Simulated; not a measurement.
The elements of this relaxed trial crystal are hidden behind letters.

```
lattice vectors (Å)
   4.6803    0.0000    0.0000
   0.0000    4.6803    0.0000
   0.0000    0.0000    4.6803
fractional positions
X 0.5000 0.5000 0.5000
Z 0.0000 0.0000 0.5000
Z 0.0000 0.5000 0.0000
Z 0.5000 0.0000 0.0000
Q 0.0000 0.0000 0.0000
Q 0.5000 0.5000 0.0000
Q 0.5000 0.0000 0.5000
Q 0.0000 0.5000 0.5000
```

Computed with DFT PBE, scalar-relativistic, plane waves, PAW. The final run on the 8-atom cell used 420 eV, a Γ-centred 8×8×8 mesh, 0.10 eV smearing and no spin polarisation.

| Item | Value |
| --- | --- |
| Space group | Pm-3m (No. 221) |
| Conventional cell | a = 4.680 Å |
| Volume per atom | 12.82 Å³ |
| Density | 6.89 g/cm³ |
| Energy over the elements | −1.34 eV/atom |
| Gap on the 8×8×8 mesh of the 8-atom cell | 0 eV (the bands overlap slightly) |

Energies are uncorrected and count from the elements' standard states at the same level.

Task: X is an s-block element of period 3, Z is a d-block element of period 5 and Q is a p-block element of period 2. Which elements are they?

Result: X = Mg, Z = Cd, Q = O, so the formula is MgCd3O4. Density times volume gives a mean mass of 6.89 × 12.82/1.6605 = 53.2 u per atom, and this set has 53.2 u. Mg has 6 O at 2.34 Å; Cd is surrounded by 6 O at 2.34 Å; O on a site of symmetry m-3m has 6 Cd at 2.34 Å; 1 more site not described. Other sets within the hints have nearly the same mass, so mass alone doesn't settle it; this one was computed.

The zero gap may come from the functional, which often closes small gaps. A structure relaxed within its symmetry needn't be a true minimum.

Wall times with 8 atoms in the input, where recorded: PBE single point (3 runs), 0.9 to 3.6 s each; PBE cell relaxation, 6.8 s. They ran on 4 threads of Arm Neoverse V1. Launch command: `dft run input.yaml --threads 4 --pin off --max-ram 8192MiB --backend cpu --events-out ev --progress --plain --runs-dir out`. Each time covers all that its run computed. The hosts were shared, and the program was a development build.
